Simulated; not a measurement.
An input:

```yaml
crystal:
  lattice:
    - [2.78618864, 0.0, 0.0]
    - [-1.39309432, 2.412910142, 0.0]
    - [0.0, 0.0, 4.6789703394]
  atoms:
    - { symbol: Pd, position: [0.3333333333, 0.6666666667, 0.25], spin: 0.5 }
    - { symbol: Pd, position: [0.6666666667, 0.3333333333, 0.75], spin: -0.5 }
hamiltonian:
  xc: revpbe
  pseudopotentials:
    kind: paw
    paw:
      Pd: "pseudopotentials/Pd.paw"
basis:
  ecutwfc: 420
  fft_grid_basis: typed
kpoints:
  mp_grid: { grid: [21, 21, 11], shift: [0, 0, 0] }
magnetization:
  spin_polarized: true
scf:
  occupations: { method: fermi_dirac, width: 0.05 }
```

and its output:

```
Engine: dft, aarch64-unknown-linux-gnu
Pseudopotentials: kind: paw
Pseudopotential: Pd, paw, valence charge 18, recommended cutoff 420 eV (normal) 
Functional definition: revPBE
  parameter kappa = 1.245
  parameter beta = 0.06672455060314922
  exchange = pbe_x(kappa = kappa, mu = beta*pi^2/3)
  correlation = pbe_c(beta = beta)
Crystal: 2 atoms, lattice volume = 31.456 Å³
Basis set: ecut = 420 eV, 615 PW (Γ)
Bands: 23, of which v1, the nominal top of the filled ones, is band 18 counted from 1 (17 counted from 0)
Symmetry: 12 space group operations
Space group: P-6m2 (ITA 187), of the structure as read, at distance tolerance 3.2e-5 Å
Magnetic group: BNS 194.267 (UNI 1497), of the structure as read, at distance tolerance 3.2e-5 Å
k-points: 288 of 4851 (time reversal used)
Non-local potential: Pd, projectors of the file, l = 0: 2, l = 1: 2, l = 2: 2, l = 3: 1
PAW form: soft (Blöchl's): semilocal exchange-correlation on the pseudo side does not see the compensation charge
PAW frozen core: Pd, regenerated for the run's functional, and the local potential with it (the file was generated under x = pbe(κ = 0.804, μ = 0.2195149727645171), c = pbe(β = 0.06672455060314922))
PAW one-centre angular grid: Pd, 590 points (default); XC on 64 Gauss nodes
Initial density: superposition of atomic densities (chi_scale 0.1, normalization cell)
Starting moments: Σ|m| = 1 μB on 2 of 2 sites
Starting magnetic order: antiferromagnet; an inversion exchanges its spin sublattices: spin-degenerate at every k-point
Initial wavefunctions: pseudopotential atomic-orbital guess
Functional: x = revpbe(κ = 1.245, μ = 0.2195149727645171), c = pbe(β = 0.06672455060314922)
SCF iter   1: F=—  HF=-13958.274799 eV  |F-HF|=—  |Δ(HF+E_count)|=         —  Δρ=7.53e-2 (↑7.53e-2 ↓7.53e-2)  dr2=6.77e0  dr2_m=1.35e-1  M=-0.000 μB ∫|m|=0.399 μB  β_m=0.30  ethr=3.10e-3  ⟨swp⟩=5.2  Hψ=55885  notcnv=0
spin=Collinear: Kerker preconditioning applied to the charge; magnetization (m = ρ↑ − ρ↓) channel mixes plain (no charge-response kernel on spin).
SCF iter   2: F=—  HF=-13957.145131 eV  |F-HF|=—  |Δ(HF+E_count)|=    1.13e0  Δρ=4.49e-2 (↑4.49e-2 ↓4.49e-2)  dr2=2.28e0  dr2_m=8.04e-2  M=0.000 μB ∫|m|=0.352 μB  β_m=0.30  ethr=3.10e-3  ⟨swp⟩=2.5  Hψ=26567  notcnv=0  defer=190
SCF iter   3: F=—  HF=-13956.616886 eV  |F-HF|=—  |Δ(HF+E_count)|=   5.28e-1  Δρ=1.92e-2 (↑1.92e-2 ↓1.92e-2)  dr2=1.04e-1  dr2_m=4.85e-2  M=-0.000 μB ∫|m|=0.310 μB  β_m=0.30  ethr=3.10e-3  ⟨swp⟩=2.2  Hψ=21642  notcnv=0  defer=190
SCF iter   4: F=—  HF=-13956.632762 eV  |F-HF|=—  |Δ(HF+E_count)|=   1.59e-2  Δρ=1.07e-2 (↑1.07e-2 ↓1.07e-2)  dr2=4.79e-3  dr2_m=3.17e-2  M=0.000 μB ∫|m|=0.270 μB  β_m=0.30  ethr=2.89e-4  ⟨swp⟩=2.0  Hψ=29726  notcnv=0  defer=228
...
spin=Collinear: Kerker preconditioning applied to the charge; magnetization (m = ρ↑ − ρ↓) channel mixes plain (no charge-response kernel on spin).
SCF iter   2: F=-13956.652543 eV  HF=-13956.652543 eV  |F-HF|=1.23e-9  |Δ(HF+E_count)|=   1.44e-9  Δρ=1.61e-6 (↑1.61e-6 ↓1.42e-6)  dr2=1.60e-9  dr2_m=1.12e-10  M=0.677 μB ∫|m|=0.724 μB  ethr=1.85e-11  ⟨swp⟩=2.4  Hψ=27855  notcnv=0
SCF 3 converged in 2 iterations: F = -13956.652543 eV  dr2 = 1.60e-9
WARN: the starting moments were not kept: 1 of 2 ended reversed and 1 kept their direction, counting a site from 0.1 of the cell's largest site moment. The largest reversed, site 1 (counted from 0, in the order of the report's site_moments_mub), started with -0.5 μB and closes at +3.5e-1 μB in its sphere. The starting moments cancel, and the net magnetisation is 6.8e-1 μB in size, over 0.1 of its absolute magnetisation of 7.2e-1 μB. The SCF closed on another magnetic arrangement than the starting moments describe; that does not show which of the two is lower. This SCF took its magnetisation from a saved state (the deck's checkpoint.read, a session's seed or a resume), or from the single point or search that the run made first, and not from the starting moments. Where the run's atoms have moved since that state, how it is taken is a key of its own (checkpoint.density_extrapolation: follow_atoms, where typed, takes the whole of its magnetisation to them with its atoms, but for some exceptions; the density_extrapolation keyword of a session's seed is the same key). To be rid of a resumed run's state, run its deck in a fresh run directory. To be rid of the state of a single point that the run made first, give starting moments in the input or, where a deck that gives them still makes one, type scf.lower_state_search: off. To try another start, run it without that state.
SCF converged after 2 iterations
Magnetization: 0.6769 μB (18.3385 up, 17.6615 down)
Absolute magnetization: 0.7242 μB (∫|ρ↑−ρ↓|, with the PAW one-centre terms)
Spin contamination: 0.0022 ħ² per cell (⟨S²⟩ above its minimum at these occupations)
Per-site moments (μB) at R_I (Å): [(0.34892459336517345, 1.1493028140058072), (0.3489247297022135, 1.1493028140058072)]
Free energy (F): -13956.652543 eV
Harris-Foulkes:  -13956.652543 eV  (|F-HF|=1.23e-9)
Internal energy: -13956.618237 eV  (E = F + TS)
E sigma→0 (E₀):  -13956.635390 eV
Entropy (-TS):   -0.034306 eV (-17.153 meV/atom)
Fermi energy:    18.269901 eV
--- Per-component energies (eV) ---
  E_band       = -320.891782
  E_kinetic    = 1025.842057
  E_local      = -3680.004358  (includes V_loc(G=0)·N_el)
  E_nonlocal   = 433.595192
  E_hartree    = 1489.953160
  E_xc         = -336.802878
  E_vxc        = -421.988095  (∫ρ·V_xc dr)
  E_paw        = -7511.491665  (= ΣΔE_a)
  E_vpaw       = -658.246027  (= ΣTr[D̂ρ^β])
  E_aug_tail   = 0.000419  (compensation charges beyond the density's cutoff)
  E_ewald      = -5377.553842
  E_core_change = -0.156323  (= ΣΔE_core)
  E_smearing   = -0.034306  (= −TS)
  E_closure    = 0.000000  (closes the sum)
  Σ components = -13956.652543   (vs F -13956.652543, Δ=0.00e0)
--- Band table (eV; the first three rows and the last of 576) ---
  k-point 0 ↑: bands = ["-65.8111", "-65.7758", "-31.6259", "-31.4239", "-31.4239", "-31.3842", "-31.3842", "-31.3280", "11.5978", "13.3248", "15.4013", "15.6442", "15.6442", "15.9478", "15.9478", "16.6552", "16.6552", "17.9029", "17.9029", "19.1917", "24.6040", "35.2396", "36.5542"]
  k-point 1 ↑: bands = ["-65.8104", "-65.7766", "-31.6199", "-31.4231", "-31.4231", "-31.3850", "-31.3850", "-31.3341", "11.6659", "13.3363", "15.3846", "15.6294", "15.6294", "15.9283", "15.9283", "16.7030", "16.7030", "17.8938", "17.8938", "18.8490", "25.0528", "35.0769", "36.6579"]
  k-point 2 ↑: bands = ["-65.8083", "-65.7787", "-31.6026", "-31.4207", "-31.4207", "-31.3874", "-31.3874", "-31.3520", "11.8653", "13.3649", "15.3411", "15.5977", "15.5977", "15.8745", "15.8745", "16.8310", "16.8310", "17.8627", "17.8627", "18.0620", "26.1586", "34.7359", "36.7045"]
  k-point 287 ↓: bands = ["-65.4736", "-65.4736", "-31.3343", "-31.3343", "-31.3012", "-31.2895", "-31.1228", "-31.1228", "14.6692", "14.6692", "14.9612", "15.1311", "15.8121", "15.8121", "16.6605", "16.7932", "18.2277", "18.2277", "25.0554", "25.0554", "26.3967", "27.1169", "27.3528"]
```

The run behind this (2 atoms in its input) took 86 s of wall time on 2 threads (processor not recorded). The program was a development build.
